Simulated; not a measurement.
The guess for AlRu4 was proposed by analogy with related compounds (P2_1/m, No. 11). Its size is a guess.

```
Al Ru
1.0
     4.64200    0.00000    0.00000
     0.00000    4.24500    0.00000
    -2.32112    0.00000    6.70035
Al Ru
2 8
Direct
  0.26670 0.75000 0.20000
  0.73330 0.25000 0.80000
  0.13330 0.25000 0.60000
  0.86670 0.75000 0.40000
  0.53330 0.25000 0.40000
  0.06670 0.75000 0.80000
  0.33330 0.25000 0.00000
  0.46670 0.75000 0.60000
  0.93330 0.25000 0.20000
  0.66670 0.75000 0.00000
```

All numbers below come from an electronic-structure code, DFT PBE, scalar-relativistic, plane waves, PAW. Cutoff 420 eV, Gaussian smearing, Γ-centred meshes. Cell and atoms relax first on a coarse mesh, the cell is then made exact in the group found at 0.06 to 0.08 Å, and last on a converged mesh; the steps can't lower the symmetry of their start. No spin polarisation.

A guess keeps its type if space group and coordination stay and the shape of the cell changes little (axis ratios within about 15 %, angles within 6°); the volume may change.

Problem. Will the relaxed cell still be of the starting type?

Solution. It keeps its type. The symmetry stays P2_1/m (No. 11). The volume per atom grows by 5.3 %, from 13.2 to 13.9 Å³. The shortest distance goes from 2.63 Å (Al–Ru and Ru–Ru) to 2.63 Å (Ru–Ru). Counting neighbours within 15 % of an atom's shortest distance, the start has Al 12, Ru 12 and the end Al 12, Ru 12.

The last run used an 8×8×6 mesh (in the run's order of axes) for its 10-atom cell and Gaussian smearing of 0.10 eV. Symmetry constrained the relaxation, so the result can be a saddle point. Another cell of the same search, in P-3m1, lies 28 meV/atom lower, so this cell isn't the stable form at this level.

Wall-clock times, where recorded: PBE cell relaxation (3 runs, 5 to 10 atoms), 41 s to 6.6 min each; PBE single point (10 atoms), 1.8 min. They ran on one thread of Arm Neoverse V2. Launch command: `dft run input.yaml --threads 1 --pin off --max-ram 2560MiB --backend cpu --events-out ev --progress --plain --runs-dir out`. The times give a sense of scale, and aren't a controlled comparison. The hosts were shared, and the program was a development build.
